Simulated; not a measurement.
Method: DFT PBE, scalar-relativistic, plane waves, PAW. Settings: cutoff 420 eV, Γ-centred meshes spaced at most about 0.3 Å⁻¹, and about 0.25 Å⁻¹ or finer for metals (2π included), Gaussian smearing. No spin polarisation.

These are static total energies at zero pressure.

Two relaxed structures of LiGeH₃:

1.

```yaml
crystal:
  lattice:
    - [3.95483, 0.00000, 0.00000]
    - [0.00000, 3.95483, 0.00000]
    - [0.00000, 0.00000, 5.34115]
  atoms:
    - { symbol: Li, position: [0.50000, 0.50000, 0.36024] }
    - { symbol: Ge, position: [0.00000, 0.00000, 0.21970] }
    - { symbol: H, position: [0.50000, 0.00000, 0.25231] }
    - { symbol: H, position: [0.00000, 0.50000, 0.25231] }
    - { symbol: H, position: [0.00000, 0.00000, 0.52365] }
```

2.

```yaml
crystal:
  lattice:
    - [4.26046, 0.00000, 0.00000]
    - [-2.13023, 3.68967, 0.00000]
    - [0.00000, 0.00000, 6.14298]
  atoms:
    - { symbol: Li, position: [0.33333, 0.66667, 0.75000] }
    - { symbol: Li, position: [0.66667, 0.33333, 0.25000] }
    - { symbol: Ge, position: [0.00000, 0.00000, 0.00000] }
    - { symbol: Ge, position: [0.00000, 0.00000, 0.50000] }
    - { symbol: H, position: [0.83949, 0.67898, 0.75000] }
    - { symbol: H, position: [0.32102, 0.16051, 0.75000] }
    - { symbol: H, position: [0.83949, 0.16051, 0.75000] }
    - { symbol: H, position: [0.16051, 0.32102, 0.25000] }
    - { symbol: H, position: [0.67898, 0.83949, 0.25000] }
    - { symbol: H, position: [0.16051, 0.83949, 0.25000] }
```

Problem. Which is lower in energy, and by how much?

Solution. Cell 1 is lower, by 109 meV/atom. Cell 1 has space group P4mm (No. 99), 16.7 Å³/atom and no gap on its mesh; cell 2 has space group P6_3/mmc (No. 194), 9.7 Å³/atom and no gap. Counting H atoms around Ge and Li (those within 1.25 times the shortest such distance or 1.15 times the sum of covalent radii; a plus sign parts nearer from farther groups), cell 1 has Li 4, Ge 1+4 and cell 2 has Li 6, Ge 6. Even the lower one lies +0.15 eV/atom against the reference forms of the elements (uncorrected), so neither is stable at this level. In cell 1, Li has 4 H at 2.06 Å; around Ge lie 1 H at 1.62 Å and 4 H at 1.99 Å; H on a site of symmetry 2mm has 2 Ge at 1.99 Å and 2 Li at 2.06 Å; 1 more site not described. In cell 2, Li has 6 H at 2.13 Å; Ge is surrounded by 6 H at 1.94 Å; H is surrounded by 2 Ge at 1.94 Å, 2 H at 2.05 Å, 2 Li at 2.13 Å and 2 H at 2.21 Å. Both come from invented guesses.

Weakly bound directions are ill-defined at this level, which has no dispersion term (P4mm), and this can change margins and order among such cells. With hydrogen, zero-point motion can shift such differences by 10 meV/atom or more. Cells relaxed within their symmetry can be saddle points.
